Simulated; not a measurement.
The calculation used an electronic-structure code, DFT PBE, scalar-relativistic, plane waves, PAW. Cutoff 420 eV, Γ-centred meshes of about 0.25 Å⁻¹ or finer for metals and 0.3 Å⁻¹ for insulators (2π included), Gaussian smearing. No spin polarisation.

Relaxed structures of AlGeSbH2, with energies over the first row. Coordination counts H or Sb atoms around Al and Ge (for each partner element, those within 1.25 times its shortest distance or 1.15 times the sum of covalent radii, where it is the nearest in units of that sum or under 1.3; a plus sign parts groups by distance over the sum of covalent radii).

| # | form | sites | V (Å³/atom) | coordination | ΔE (meV/atom) |
| --- | --- | --- | --- | --- | --- |
| 1 | Cmcm | Al 4c; Ge 4c; Sb 4c; H 8e | 18.0 | Al 5, Ge 4 | 0 |
| 2 | C2/m | Al 4i; Ge 4i; Sb 4i; H 4i, 4i | 20.4 | Al 4, Ge 2 | 34 |
| 3 | I-4m2 | Al 2a; Ge 2d; Sb 2c; H 4e | 15.3 | Al 4, Ge 6 | 110 |
| 4 | Pmm2 | Al 1d; Ge 1a; Sb 1c; H 1b, 1d | 21.6 | Al 3, Ge 2 | 114 |
| 5 | P2/m | Al 2m; Ge 2n; Sb 1h, 1e; H 4o | 17.9 | Al 4+2, Ge 4+1 | 179 |

A further structure, relaxed alike:

Space group Pmm2 (No. 25). a = 3.350 Å, b = 5.148 Å, c = 4.842 Å, α = 90.00°, β = 90.00°, γ = 90.00°
| atom | site | symmetry | x | y | z |
| --- | --- | --- | --- | --- | --- |
| Al | 1d | mm2 | 0.5000 | 0.5000 | 0.6121 |
| Ge | 1c | mm2 | 0.5000 | 0.0000 | 0.4476 |
| Sb | 1a | mm2 | 0.0000 | 0.0000 | 0.9857 |
| H | 1b | mm2 | 0.0000 | 0.5000 | 0.5057 |
| H | 1d | mm2 | 0.5000 | 0.5000 | 0.9490 |

Q: Place it among the others.

A: It is the highest, 211 meV/atom above row 1, with space group Pmm2 (No. 25) and 16.7 Å³/atom. The shortest distance is 1.63 Å (Al–H) in this cell and 1.81 Å (Al–H) in row 1. Around Al lie 1 H at 1.63 Å, 2 H at 1.75 Å and 2 Ge at 2.69 Å; around Ge lie 2 Al at 2.69 Å, 2 Sb at 2.79 Å, 4 H at 3.08 Å, 2 Sb at 3.10 Å, 2 Ge at 3.35 Å and 4 H at 3.53–3.54 Å; Sb is surrounded by 2 Ge at 2.79 Å, 4 H at 3.08 Å and 2 Ge at 3.10 Å; H on its first site is surrounded by 2 Al at 1.75 Å, 2 H at 2.72 Å and 4 Ge at 3.08 Å; 1 more site not described.

Even the lowest cell shown lies +0.13 eV/atom against the elements' standard structures at this level. For metals, differences of a few meV/atom aren't resolved. No dispersion correction is applied, so the spacing and binding between layers, chains or molecules are poorly described (Pmm2 at 21.6 Å³/atom), and this can change margins and order among such cells. These runs have no spin–orbit coupling, which can matter for Sb. With hydrogen, zero-point motion can shift such differences by 10 meV/atom or more. With atoms moved at random, row 1 came back. Row 2, row 3, row 4, row 5 and the further cell had no clear such test and can be saddle points. Some types were kept out of the candidates beforehand, so the set may lack a known form.

Wall-clock times, where recorded: PBE cell relaxation (6 runs, 5 to 10 atoms), 76 s to 10 min each on one thread; PBE phonon run, 29 min on 3 threads. They ran on Arm Neoverse V1. Launch command of the longest: `dft run input.yaml --threads 3 --pin off --max-ram 7680MiB --backend cpu --events-out ev --progress --plain --runs-dir out`. The times give a sense of scale, and aren't a controlled comparison. The hosts were shared, so the times are rough. The program was a development build.
